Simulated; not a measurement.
# Cu started on an In site and Cu started on an In site, 3.37 Å apart on the ideal sites in bixbyite In2O3, 80 atoms, charge 0 (first site at 0.534, 0.500, 0.250 in fractions of the cell)

All numbers come from an electronic-structure code (PAW, plane waves, no spin–orbit coupling) at the single k point (¼, ¼, ¼) without its symmetry partners. The atoms were relaxed with PBEsol in a fixed cell; other functionals are single points on those atoms unless said otherwise. The valence top and gap of the host come from its small cell on a dense mesh, with the band extrema sought between the mesh points, lined up by the mean potential, PBEsol gap 1.04 eV, HSE06 gap 2.59 eV, r²SCAN gap 1.65 eV.

Cell: a = 10.161 Å, b = 10.161 Å, c = 10.161 Å, α = 90.00°, β = 90.00°, γ = 90.00°.

Nearest atoms after relaxation, from the placed atom (for vacancies from the middle of the vacant sites): O at 1.88 Å, O at 1.89 Å, O at 1.99 Å, O at 2.03 Å, O at 2.42 Å, O at 2.44 Å, Cu at 3.26 Å, In at 3.31 Å.

Chemical potentials μ are those of reference phases of the elements at zero temperature by the same functional (the usual solids, diamond for C, grey Sn, and the molecules H2, N2, O2, F2, Cl2, Br2 and S8).

```
functional  E(defect) − E(host) − Σ nμ + q·E_VBM (eV)  monopole (eV)  alignment (eV)  formation energy at E_F = VBM (eV)  moment (μB)             wall time, shared host
    PBEsol                                       7.95           0.00            0.00                                7.95          2.0  13 s on NVIDIA GB200 (relaxation)
     HSE06                                       8.61           0.00            0.00                                8.61          2.0               64 s on NVIDIA GB200
    r²SCAN                                       8.30           0.00            0.00                                8.30          2.0              7.1 s on NVIDIA GB200
```

HSE06 one-electron levels near the gap (the ten most localised at most), from the host's valence top:

| level (eV) | spin | filling | atoms sharing it | element of the atom with most weight |
| --- | --- | --- | --- | --- |
| -0.08 | up | 1.00 | 28.6 | spread |
| -0.05 | up | 1.00 | 21.8 | O |
| -0.04 | down | 1.00 | 20.4 | O |
| -0.03 | down | 1.00 | 28.5 | spread |
| 0.07 | up | 1.00 | 8.8 | O |
| 0.09 | down | 1.00 | 9.1 | O |
| 1.88 | down | 0.00 | 5.8 | Cu |
| 2.33 | down | 0.00 | 6.6 | Cu |
| 2.34 | up | 0.00 | 3.8 | Cu |
| 2.66 | down | 0.00 | 3.8 | Cu |

r²SCAN one-electron levels near the gap (the ten most localised at most), from the host's valence top:

```tsv
level (eV)	spin	filling	atoms sharing it	element of the atom with most weight
-0.02	up	1.00	21.4	O
-0.02	down	1.00	24.4	spread
0.00	down	1.00	19.5	O
0.08	up	1.00	10.9	Cu
0.34	up	1.00	6.0	Cu
0.35	down	1.00	6.0	Cu
0.95	down	0.00	6.4	Cu
1.25	up	0.00	4.3	Cu
1.34	down	0.00	7.1	Cu
1.58	down	0.00	4.2	Cu
```

PBEsol tends to spread a hole over several anions where a hybrid would trap it on one, and single points on PBEsol atoms lack that distortion.

All elements are taken at their own reference at once; growth conditions shift these energies, within the limits that competing phases set.

One k point and a cell of this size can leave errors of several tenths of an eV in such numbers.
